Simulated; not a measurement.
All numbers below come from an electronic-structure code, DFT PBE, scalar-relativistic, plane waves, PAW. All cells share a 420 eV cutoff and Γ-centred k meshes spaced at most about 0.3 Å⁻¹ (about 0.25 or finer for metals, 2π included). No spin polarisation.

These are static total energies at zero pressure.

Two forms of SiC3 were relaxed alike.

1. Space group P-4m2 (No. 115), tetragonal, a = 2.803 Å, c = 4.112 Å. Si is surrounded by 4 C at 1.83 Å; around C on a site of symmetry 2mm lie 2 C at 1.65 Å and 2 Si at 1.83 Å; around C on a site of symmetry -4m2 lie 4 C at 1.65 Å.

2. Space group P-6m2 (No. 187), hexagonal, a = 2.838 Å, c = 9.155 Å. Si has 3 C at 1.64 Å; C on its first site has 3 C at 1.64 Å; C on its second site has 3 Si at 1.64 Å; C on its third site is surrounded by 3 C at 1.64 Å.

Task: Which would you expect to be lower, and how large is the difference?

Result: Cell 1 is lower, by 0.44 eV/atom. Cell 1 has Si and C ordered on diamond sites, space group P-4m2 (No. 115), 8.1 Å³/atom and a gap of 1.37 eV on its mesh; cell 2 has space group P-6m2 (No. 187), 16.0 Å³/atom and no gap. Counting C atoms around Si (those within 1.25 times the shortest such distance or 1.15 times the sum of covalent radii), cell 1 has Si 4 and cell 2 has Si 3. Cell 1 and cell 2 both hold C–C nets. Even the lower one lies +0.51 eV/atom against the reference forms of the elements (uncorrected), so neither is stable at this level. Both come from invented guesses. Shaken at random and relaxed again, cell 2 falls into a cell with space group P1 (No. 1), 280 meV/atom lower, so it is a saddle point or a shallow minimum.

No dispersion correction is applied, so the spacing and binding between layers, chains or molecules are poorly described (P-6m2), and this can change margins and order among such cells. Kohn–Sham gaps at this level usually fall short of measured ones. Cells without such a test can be saddle points.

The preference for the diamond-like cell probably reflects lattice mismatch more than any general advantage of fourfold over threefold bonding. The distances in the hexagonal cell fit flat honeycomb sheets, one of carbon and one of SiC, forced to share a single in-plane period. At 1.64 Å the carbon sheet is stretched far beyond graphene, while the Si–C bonds are compressed, so π bonding cannot repay the strain; missing interlayer attraction may also add to the difference. The 280 meV/atom released on distortion is substantial, yet leaves the resulting P1 cell above the tetragonal one.

The tetragonal cell has a milder form of the same size conflict: its C–C contacts of 1.65 Å are long and weak compared with diamond, and its Si–C bonds are somewhat short. This suggests why ordered mixing costs energy even though Si–C bonding itself is favourable, in keeping with SiC plus carbon being the known equilibrium products at this composition. The comparison therefore ranks two strained arrangements and does not identify the ground state of SiC3.
